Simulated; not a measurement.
**Mn, omega (AlB2-type): geometry optimisation**

Method: DFT, BLYP, plane waves (420 eV) with PAW, scalar-relativistic. (PAW data from PBE, frozen cores regenerated.)

k-point mesh 9×9×13, Fermi-Dirac smearing 0.05 eV, starting moments 3.00 ×3 μB. Cell and atoms relax.

Starting structure:

```
Mn
1.0
     4.04933    0.00000    0.00000
    -2.02467    3.50682    0.00000
     0.00000    0.00000    2.48224
Mn
3
Direct
  0.00000 0.00000 0.00000
  0.33333 0.66667 0.50000
  0.66667 0.33333 0.50000
```

Task: What cell does the relaxation end in?

Result: P6/mmm with a = 3.942 Å, c = 2.493 Å (c/a = 0.632); 11.18 Å³ per atom against 11.75 at the start (-4.8 %).

Task: How much energy does the relaxation gain?

Result: 19.4 meV per atom.

Task: Which magnetic state does it end in?

Result: non-magnetic.

Time and hardware: the BLYP relaxation behind this (3 atoms in its input) took 93 s (wall time) on 2 threads of Arm Neoverse V1. The host was shared, so the time is rough. The program was a development build.
